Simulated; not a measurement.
Computed with DFT PBE, scalar-relativistic, plane waves, PAW. Several structures of In₂Te₂O were relaxed, and the powder pattern of one of them was computed from 10° to 70° in 2θ (λ = 1.5406 Å; lines under 1 % are left out).

Cu Kα1 powder pattern (kinematic, no thermal factors).
```
2θ (°)  relative intensity
 13.72                  60
 14.24                  27
 18.49                  28
 23.57                  81
 24.50                  37
 24.80                 100
 26.69                  14
 27.51                  36
 27.65                   5
 28.45                  15
 28.71                  64
 28.71                   7
 30.38                   1
 34.48                  42
 35.14                  20
 36.44                  28
 37.48                  27
 37.48                   3
 38.30                  39
 38.61                   4
 39.60                   8
 40.19                  27
 42.01                  45
 43.67                  17
 43.95                  13
 44.58                  21
 44.85                  18
 45.38                  54
 45.47                  21
 47.29                   2
 49.40                  37
 49.98                   3
 50.22                  11
 50.87                  15
 50.88                   2
 51.91                   2
 52.94                   5
 53.35                   2
 54.12                  15
 54.58                   4
 54.98                   2
 56.79                  11
 56.80                   3
 57.25                   1
 57.62                   6
 58.66                   3
 59.31                   5
 59.45                   3
 59.47                   2
 61.92                   4
 62.70                  11
 63.20                   2
 63.41                   3
 64.17                  14
 64.18                   1
 64.38                   6
 64.67                   1
 64.86                   2
 64.87                   1
 65.42                   3
 65.63                   3
 65.85                   9
 66.32                   1
 66.73                  16
 66.74                   9
 67.29                   6
 67.77                   5
 68.03                   2
 68.50                   2
 69.24                   1
 69.91                  14
```

Question: Which structure gives it?
A.

Space group Cmc2_1 (No. 36). a = 12.427 Å, b = 7.541 Å, c = 7.173 Å, α = 90.00°, β = 90.00°, γ = 90.00°
```tsv
atom	site	symmetry	x	y	z
In	8b	1	0.6437	0.6680	0.7788
Te	8b	1	0.6495	0.2962	0.6805
O	4a	m..	0.5000	0.7568	0.6844
```

B.

Space group P-3m1 (No. 164). a = 4.485 Å, b = 4.485 Å, c = 7.299 Å, α = 90.00°, β = 90.00°, γ = 120.00°
```tsv
atom	site	symmetry	x	y	z
In	2d	3m.	0.6667	0.3333	0.3559
Te	2d	3m.	0.6667	0.3333	0.8182
O	1a	-3m.	0.0000	0.0000	0.0000
```

C.

Space group R-3m:H (No. 166). a = 4.117 Å, b = 4.117 Å, c = 24.730 Å, α = 90.00°, β = 90.00°, γ = 120.00°
```
atom  site  symmetry       x       y       z
  In    6c        3m  0.0000  0.0000  0.7917
  Te    6c        3m  0.6667  0.3333  0.7208
   O    3a       -3m  0.0000  0.0000  0.0000
```

D.

Space group R3m:H (No. 160). a = 4.219 Å, b = 4.219 Å, c = 29.338 Å, α = 90.00°, β = 90.00°, γ = 120.00°
```json
{"atom": "In", "site": "3a", "symmetry": "3m", "x": "0.0000", "y": "0.0000", "z": "0.1683"}
{"atom": "In", "site": "3a", "symmetry": "3m", "x": "0.3333", "y": "0.6667", "z": "0.2762"}
{"atom": "Te", "site": "3a", "symmetry": "3m", "x": "0.6667", "y": "0.3333", "z": "0.1195"}
{"atom": "Te", "site": "3a", "symmetry": "3m", "x": "0.6667", "y": "0.3333", "z": "0.3266"}
{"atom": "O", "site": "3a", "symmetry": "3m", "x": "0.0000", "y": "0.0000", "z": "0.2377"}
```

Answer: A. Its strongest line, at 2θ = 24.80°, has d = λ/(2 sin θ) = 3.587 Å and is the (0 0 2) reflection of the conventional Cmc2_1 cell with a = 12.427 Å, b = 7.541 Å, c = 7.173 Å. The others have their strongest lines at 33.7° (B); 30.9° (C); 28.8° (D).

The cells needn't be stable.
